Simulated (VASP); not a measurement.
# CuCl in VASP: one cell, several levels of theory

One table from this session's results is given with a row withheld; the runs are named, their logs left out.

Code: VASP 6.6.1. PAW datasets, plane waves. No spin polarisation. The prototype was imposed, so other structures may be more stable.

## Starting point

The cell comes from an earlier relaxation with r2SCAN in another program.

The symmetry is Fm-3m (No. 225, cubic); a = 5.082 Å in the conventional setting, 16.40 Å³ an atom. Near Cu stand 6 Cl at 2.54 Å; near Cl stand 6 Cu at 2.54 Å.

As a file:

```cif
data_structure
_symmetry_space_group_name_H-M 'Fm-3m'
_symmetry_Int_Tables_number 225
_cell_length_a 5.0815
_cell_length_b 5.0815
_cell_length_c 5.0815
_cell_angle_alpha 90.000
_cell_angle_beta 90.000
_cell_angle_gamma 90.000
_cell_volume 131.22
loop_
_atom_site_label
_atom_site_type_symbol
_atom_site_symmetry_multiplicity
_atom_site_Wyckoff_symbol
_atom_site_fract_x
_atom_site_fract_y
_atom_site_fract_z
_atom_site_occupancy
Cu1 Cu 4 a 0.00000 0.00000 0.00000 1
Cl1 Cl 4 b 0.50000 0.00000 0.00000 1
```

The first run:

Contents of INCAR:

```
ENCUT = 520.000000
SIGMA = 0.020000
EDIFF = 1.00e-07
GGA = PE
PREC = Accurate
IBRION = -1
ISIF = 2
ISMEAR = -1
NBANDS = 16
NELM = 120
NSW = 0
LASPH = .TRUE.
LCHARG = .FALSE.
LWAVE = .FALSE.
LREAL = .FALSE.
```

Contents of KPOINTS:

```
KPOINTS created by Atomic Simulation Environment
0
Gamma
8 8 8
0 0 0
```

Contents of KPOINTS_OPT:

```
special points
6
Reciprocal
0.0000000000 0.0000000000 0.0000000000 1
0.5000000000 0.0000000000 0.5000000000 1
0.5000000000 0.2500000000 0.7500000000 1
0.3750000000 0.3750000000 0.7500000000 1
0.5000000000 0.5000000000 0.5000000000 1
0.6250000000 0.2500000000 0.6250000000 1
```

Contents of POSCAR:

```
Cu Cl
 1.0000000000000000
    -0.0000000000000000    2.5407719085678253    2.5407719085678253
     2.5407719085678253   -0.0000000000000000    2.5407719085678253
     2.5407719085678253    2.5407719085678253    0.0000000000000000
 Cu  Cl
   1   1
Cartesian
  0.0000000000000000  0.0000000000000000  0.0000000000000000
  2.5407719085678249  2.5407719085678249  2.5407719085678249
```

The run uses the recommended PBE PAW datasets (18 valence electrons a neutral cell).

Run with:

```sh
$ mpirun -np 1 vasp_std
```

Steps of the session up to this table: Single point with PBE; Single point with r2SCAN; LDA; PBEsol at this geometry; Dielectric tensor and Born charges, PBE.

One of the session's tables, all rows but one given; the rest of the session is left out.

```
 level  gap (eV)  pressure (GPa)  unnamed: gap (eV)  unnamed: pressure (GPa)
   PBE         ?               ?                 ?                       ?
r2SCAN      0.88           -0.05              0.91                   -0.02
   LDA      0.27           -6.32              0.24                   -6.49
PBEsol      0.25           -3.00              0.25                   -3.11
```

**Question.** Estimate the row for PBE.

The run gave: gap (eV): 0.36; pressure (GPa): 2.09; the unnamed code: gap (eV): 0.37; the unnamed code: pressure (GPa): 2.10. In the column «gap (eV)» it lies between LDA (0.27) and r2SCAN (0.88).

In words: The gap spans 0.25 eV (PBEsol) to 0.88 eV (r2SCAN). The pressure is highest with PBE (2.1 GPa) and lowest with LDA (-6.3 GPa), which orders the cells that they would relax to. The two programs agree on the gap within 0.04 eV, far less than the spread between functionals. A mean ε∞ of 6.8 means a refractive index near 2.61 below the gap. Datasets and cutoffs are each program's own. VASP's cell holds 18 valence electrons and the unnamed code's 26. LDA means the Perdew–Zunger form in VASP and the Perdew–Wang form in the unnamed code.

Timing: 5 timed runs behind this (inputs of 2 atoms) took 20 s to 7.2 min of wall time each (median 22 s), on one MPI rank of Intel Xeon Platinum 8488C. Among them: LDA single point, 20 s; PBE single point, 22 s; PBEsol single point, 22 s; r2SCAN single point, 72 s. The times give a sense of scale, and aren't a controlled comparison. The hosts were shared with other jobs, which can slow a run.
